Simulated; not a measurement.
Theory: DFT PBE, scalar-relativistic, plane waves, PAW. Settings: cutoff 420 eV, Γ-centred meshes spaced at most about 0.3 Å⁻¹, and about 0.25 Å⁻¹ or finer for metals (2π included), Gaussian smearing. No spin polarisation.

These are static total energies at zero pressure.

Problem. Order these relaxed structures of Hf₄Br by energy, lowest first, with the energy over the lowest of them.
A.

```cif
data_structure
_symmetry_space_group_name_H-M 'Cmmm'
_symmetry_Int_Tables_number 65
_cell_length_a 8.2665
_cell_length_b 8.5261
_cell_length_c 3.3095
_cell_angle_alpha 90.000
_cell_angle_beta 90.000
_cell_angle_gamma 90.000
_cell_volume 233.25
loop_
_atom_site_label
_atom_site_type_symbol
_atom_site_symmetry_multiplicity
_atom_site_Wyckoff_symbol
_atom_site_fract_x
_atom_site_fract_y
_atom_site_fract_z
_atom_site_occupancy
Hf1 Hf 4 j 0.50000 0.76676 0.50000 1
Hf2 Hf 4 g 0.31347 0.00000 0.00000 1
Br1 Br 2 a 0.00000 0.00000 0.00000 1
```

B.

```cif
data_structure
_symmetry_space_group_name_H-M 'R-3m:H'
_symmetry_Int_Tables_number 166
_cell_length_a 5.9834
_cell_length_b 5.9834
_cell_length_c 14.3713
_cell_angle_alpha 90.000
_cell_angle_beta 90.000
_cell_angle_gamma 120.000
_cell_volume 445.57
loop_
_atom_site_label
_atom_site_type_symbol
_atom_site_symmetry_multiplicity
_atom_site_Wyckoff_symbol
_atom_site_fract_x
_atom_site_fract_y
_atom_site_fract_z
_atom_site_occupancy
Hf1 Hf 3 b 0.33333 0.66667 0.16667 1
Hf2 Hf 9 e 0.16667 0.33333 0.33333 1
Br1 Br 3 a 0.00000 0.00000 0.00000 1
```

Solution. A (0 meV/atom), B (973 meV/atom). Forms: A Cmmm; B R-3m. Counting Hf atoms around Br (those within 1.25 times the shortest such distance or 1.15 times the sum of covalent radii, 1.27 where that leaves under three): A has Br 6; B has Br 6. Both come from invented guesses. Even the lowest of the cells shown lies +0.09 eV/atom against the elements.

These runs have no spin–orbit coupling, which can matter for Hf. A magnetic state wasn't ruled out in cells without spin, among them Cmmm, R-3m. Cells relaxed within their symmetry can be saddle points. Some types were kept out of the candidates beforehand, so the set may lack a known form.
